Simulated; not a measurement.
Al₂GaSb₃ as one 6-atom ordering (P3m1) on the zincblende lattice: a band-structure calculation in a PAW code (PBE). Cell and atoms come from a relaxation with r2SCAN.

Input file:
```yaml
crystal:
  lattice:
    - [4.3609462385, 0.0, 0.0]
    - [-2.1804731193, 3.7766902271, 0.0]
    - [0.0, 0.0, 10.6609027845]
  atoms:
    - { symbol: Al, position: [0.0, 0.0, 0.0003723192] }
    - { symbol: Al, position: [0.6666666667, 0.3333333333, 0.6656698832] }
    - { symbol: Ga, position: [0.3333333333, 0.6666666667, 0.3335436611] }
    - { symbol: Sb, position: [0.6666666667, 0.3333333333, 0.9167231736] }
    - { symbol: Sb, position: [0.3333333333, 0.6666666667, 0.5827111196] }
    - { symbol: Sb, position: [0.0, 0.0, 0.2509798432] }
kpoints:
  mp_grid: { grid: [12, 12, 4] }
  band_path:
    path:
      - [[0.0, 0.0, 0.0], [0.5, 5.713889793974e-17, 4.142113152409e-33], [0.3333333333333, 0.3333333333333, 8.284226304818e-33], [0.0, 0.0, 0.0], [0.0, -8.045791934282e-51, 0.5], [0.5, 5.713889793974e-17, 0.5], [0.3333333333333, 0.3333333333333, 0.5], [0.0, -8.045791934282e-51, 0.5]]
      - [[0.5, 5.713889793974e-17, 0.5], [0.5, 5.713889793974e-17, 4.142113152409e-33]]
      - [[0.3333333333333, 0.3333333333333, 0.5], [0.3333333333333, 0.3333333333333, 8.284226304818e-33]]
    npoints: 10
hamiltonian:
  xc: pbe
scf:
  occupations: { method: fermi_dirac, width: 0.02 }
  n_extra_bands: 5
output:
  forces: true
  stress: true
  eigenvalues: true
  write_density: true
  write_potential: true
  elf: true
  volumetric_format: npy
```

Command: `dft run input.yaml --threads 4 --pin off --max-ram 6451MiB --backend cpu --events-out ev --progress --plain --runs-dir out`. It took 7 s on 4 threads of AMD EPYC 9R45 96-Core Processor (Zen 5), with other jobs on the host, load about 0.6 per core; peak host memory 0.87 GiB.

Abridged output:
```
scf.n_extra_bands = 5 over 32 filled bands (N_el = 64.0): the run solves 37 bands
Functional definition: PBE
Crystal: 6 atoms, lattice volume = 175.584 Å³
Basis set: ecut = 420 eV, 3437 PW (Γ)
Symmetry: 6 space group operations
Space group: P3m1 (ITA 156)
k-points: 69 of 576 (time reversal used)
preconditioner: auto → Resta (q_TF=auto, 2.306 Å⁻¹)  ε∞=3.6  [insulator: Δε(μ)=0.507 eV  σ=0.020 eV  ℏωp=16.3 eV]
SCF converged after 8 iterations
Free energy (F): -24312.483824 eV
Fermi energy:    6.812058 eV
--- Forces (eV/Å), atoms counted from 1 ---
  atom   1  Al      0.00000      0.00000    -0.00058
  atom   2  Al      0.00000      0.00000      0.01521
  atom   3  Ga      0.00000      0.00000    -0.01871
  atom   4  Sb      0.00000      0.00000    -0.00396
  atom   5  Sb      0.00000      0.00000      0.05116
  atom   6  Sb      0.00000      0.00000    -0.04312
--- Stress (GPa, compression-positive) ---
        1.388514       0.000000       0.000000
        0.000000       1.388514       0.000000
        0.000000       0.000000       1.540129
  P = ⅓ Tr σ = 1.4391 GPa (14.391 kbar)
```

Levels along the path, in eV from the valence top (v1 is the last filled band, c1 the first empty one):
```
point  distance (1/Å)     v2     v1    c1    c2
    Γ            0.00   0.00   0.00  0.51  1.39
    ·            0.42  -0.83  -0.76  1.70  1.99
    M            0.83  -1.44  -1.37  1.23  1.25
    ·            1.07  -1.54  -1.51  1.40  2.35
    K            1.31  -1.66  -1.66  1.63  1.95
    ·            1.79  -1.72  -0.44  2.25  2.82
    Γ            2.27   0.00   0.00  0.51  1.39
    ·            2.42  -0.09  -0.09  0.76  1.44
    A            2.57  -0.25  -0.25  0.79  1.56
    ·            2.98  -1.31  -0.54  1.45  1.83
    L            3.40  -0.98  -0.97  0.94  1.48
    ·            3.64  -2.12  -1.29  2.02  2.67
    H            3.88  -2.10  -2.09  2.85  3.13
    ·            4.36  -1.37  -1.32  1.93  2.28
    A            4.84  -0.25  -0.25  0.79  1.56
    L            4.84  -0.98  -0.97  0.94  1.48
    ·            4.96  -1.32  -1.06  1.22  1.39
    ·            5.11  -1.48  -1.33  1.22  1.27
    M            5.13  -1.44  -1.37  1.23  1.25
    H            5.13  -2.10  -2.09  2.85  3.13
    ·            5.22  -2.00  -1.99  2.42  2.71
    ·            5.37  -1.70  -1.70  1.71  2.02
    K            5.43  -1.66  -1.66  1.63  1.95
```

Planar averages along the third cell vector, from rho_z.tsv and v_z.tsv (valence density with its augmentation; electrostatic potential energy of an electron, of which only differences have a meaning):
```csv
z (Å),ρ (e/Å³),v_es (eV)
0.00,0.194,2.47
0.30,0.127,4.33
0.74,0.084,6.91
1.04,0.076,8.66
1.33,0.081,9.14
1.63,0.107,8.23
2.07,0.255,4.52
2.37,0.623,2.51
2.67,0.980,0.97
3.11,0.675,-0.58
3.41,1.048,0.50
3.70,0.968,2.75
4.00,0.302,4.85
4.44,0.095,8.16
4.74,0.078,9.19
5.03,0.090,8.87
5.48,0.182,5.63
5.77,0.425,3.25
6.07,0.872,1.58
6.51,0.678,-0.29
6.81,0.329,0.42
7.11,0.192,2.51
7.40,0.125,4.35
7.85,0.083,6.99
8.14,0.075,8.70
8.44,0.082,9.14
8.88,0.136,7.06
9.18,0.264,4.44
9.48,0.638,2.43
9.77,0.967,0.90
10.22,0.480,-0.19
10.51,0.248,1.35
```

The PBE gap is direct at Γ: 0.51 eV. Edges are sought over the mesh and the listed points. The mean pressure at these positions is +1.44 GPa, compression counted positive. The largest force is 0.05 eV/Å.

The cell comes from a prototype generator: it can be a known phase or a hypothetical one. Spin polarisation is off.

Spin-orbit coupling is left out, which matters wherever the heavy atoms make up the band edges.
